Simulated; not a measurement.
A generator proposed this cell of MgSc2Br.

```
CELL_PARAMETERS angstrom
3.91667 0.00000 0.00000
-1.95834 3.39194 0.00000
0.00000 0.00000 8.00280
ATOMIC_POSITIONS crystal
Mg 0.00000 0.00000 0.00000
Sc 0.00000 0.00000 0.28574
Sc 0.00000 0.00000 0.71426
Br 0.00000 0.00000 0.50000
```

Computed with DFT PBE, scalar-relativistic, plane waves, PAW. Settings: cutoff 420 eV, Γ-centred mesh 6×6×2 on the computed 4-atom cell, Gaussian smearing of 0.10 eV; no spin polarisation.

Energies over the elements count from the elements' standard structures at the same level, with no fitted energy shifts. The references include crystalline Br.

Question: What does a single point on this coarse mesh give?

Answer: The pressure is 60.0 GPa (the mean over three directions, positive in compression), the largest force is 30.83 eV/Å, and the energy is +5.12 eV/atom against the elements. The shortest distance is 1.71 Å, so close that the PAW spheres overlap strongly and these values are rough.

Question: Is it a good guess?

Answer: A poor one: relaxing gains about 5.1 eV/atom (the start's value is from the coarse mesh, so the gain is rough) in 19 ionic steps and ends at −0.01 eV/atom on the finer mesh. The symmetry stays P6/mmm (No. 191). The volume per atom grows by 4.2 %, from 26.6 to 27.7 Å³. The shortest distance goes from 1.71 Å (Sc–Br) to 2.56 Å (Sc–Br). The ratio c/a of the conventional cell changes by a factor of 1.67. Conventional cell: a = 3.348 Å, c = 11.416 Å. Around Mg lie 2 Sc at 3.15 Å and 6 Mg at 3.35 Å; Sc has 1 Br at 2.56 Å, 1 Mg at 3.15 Å and 6 Sc at 3.35 Å; around Br lie 2 Sc at 2.56 Å.

The last run used an 18×18×4 mesh (in the run's order of axes) for its 4-atom cell and Gaussian smearing of 0.10 eV. The k mesh leaves some 4 meV/atom of noise in the energy of each metallic cell. An odd number of electrons in the primitive cell allows no gap without spin; a larger cell or a magnetic state could open one. The reference form of Br is held partly by dispersion forces, which this level lacks. The relaxation can't lower the symmetry of the start, and the grade says only how near the guess is to its own end. A structure relaxed within its symmetry needn't be a true minimum. Another cell of MgSc2Br relaxed alike, in P-3m1, lies 0.39 eV/atom lower, so this cell isn't the stable form at this level.

Wall times with 4 atoms in the input, where recorded: PBE single point (2 runs), 4.8 to 16 s each; PBE cell relaxation (3 runs), 72 s to 3 min each. They ran on one thread of Arm Neoverse N1. Launch command: `dft run input.yaml --threads 1 --pin off --max-ram 2560MiB --backend cpu --events-out ev --progress --plain --runs-dir out`. This isn't a like-for-like benchmark. The hosts were shared, and the program was a development build.
